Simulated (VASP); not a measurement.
Crystal: KNaCl2.

```
K Na Cl
1.0
     0.00000   -2.96797   -2.96797
    -2.96797    0.00000   -2.96797
     2.96797    2.96797   -5.93593
K Na Cl
1 1 2
Direct
  0.50000 0.50000 0.50000
  0.00000 0.00000 0.00000
  0.75000 0.75000 0.75000
  0.25000 0.25000 0.25000
```

The cell comes from a database or a generator and needn't be the stable form of this composition.

* Program: VASP 6.6.1
* Task: relaxation of cell and atoms
* Functional: LDA
* Potentials or basis: VASP PAW LDA potentials, release 64 (K_sv, Na_pv, Cl)
* Cutoff: 300 eV
* k mesh: 4 × 4 × 4
* Occupations: gaussian, width 0.02 eV
* Spin: no spin polarisation

At the start: pressure -1.5 GPa; volume 26.14 Å³/atom.

Where does the relaxation end?

Over 7 steps the energy falls by 40.5 meV/atom and the volume is 23.98 Å³/atom (-8.3 %); space group R-3m (No. 166, to 0.05 Å).

Step by step:
| step | energy change (eV) | largest force (eV/Å) | pressure (GPa) | volume (Å³) |
| --- | --- | --- | --- | --- |
| 1 | 0.0000 | 0.5549 | -1.50 | 104.58 |
| 2 | -0.0551 | 0.5357 | -0.76 | 100.92 |
| 3 | -0.1012 | 0.4519 | 1.64 | 92.32 |
| 4 | -0.1354 | 0.2384 | 1.39 | 92.35 |
| 5 | -0.1489 | 0.0063 | 1.20 | 92.39 |
| 6 | -0.1617 | 0.0053 | 0.18 | 95.35 |
| 7 | -0.1621 | 0.0071 | 0.00 | 95.93 |

Final structure:
```
K Na Cl
1.0
     0.00000   -2.87999   -2.87999
    -2.87999    0.00000   -2.87999
     2.89521    2.89521   -5.77519
K Na Cl
1 1 2
Direct
  0.50000 0.50000 0.50000
  0.00000 0.00000 0.00000
  0.74062 0.74062 0.77815
  0.25938 0.25938 0.22185
```

Caveat: the k mesh is coarse (spacing up to 0.44 Å⁻¹), so the values aren't converged; the cutoff is under 1.25 times the usual one of these potentials, so pressure, stress and relaxed cells hold a basis-set (Pulay) error.

Timing: the LDA cell relaxation behind this (4 atoms in its input) took 20 s on one MPI rank of Intel Xeon 6975P-C (Granite Rapids). Command: `mpirun -np 1 vasp_std > vasp.out`. The host was shared with other jobs, which can slow a run.
